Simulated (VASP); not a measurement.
# TePt: atomic charges with PBE

TePt:

```xyz
2
Lattice="0.0000 3.2450 3.2450 3.2450 0.0000 3.2450 3.2450 3.2450 0.0000" Properties=species:S:1:pos:R:3 pbc="T T T"
Pt    0.0000    0.0000    0.0000
Te    1.6225    1.6225    1.6225
```

Measurements of this composition are mostly on another form, of space group No. 166.

```json
{
 "Program": "VASP 6.6.1",
 "Task": "atomic charges",
 "Functional": "PBE",
 "Potentials or basis": "VASP PAW PBE potentials, release 64 (Pt, Te)",
 "Cutoff": "520 eV",
 "k mesh": "7 × 7 × 7",
 "Occupations": "gaussian, width 0.02 eV",
 "Spin": "no spin polarisation",
 "Further INCAR settings": "ALGO = Normal; EDIFF = 1e-07"
}
```

```
Pressure                                              : -10.6 GPa
Band gap on the k mesh                                : none (metal or under the smearing width)
Valence electrons inside the program's atomic spheres : Pt 8.98; Te 3.20
```

Levels at points of the mesh, in eV from the Fermi level:
```tsv
k point	band 4	band 5	band 6	band 7	band 8	band 9	band 10	band 11	band 12
(0.00, 0.00, 0.00)	-3.71	-2.01	-2.01	0.90	1.77	1.77	1.77	5.53	5.53
```

Wall time 13 s on 1 thread of Intel(R) Xeon(R) 6975P-C (Granite Rapids), on a shared host, peak memory 0.21 GiB.

Spin-orbit coupling is left out, which matters for the levels of Pt, Te.
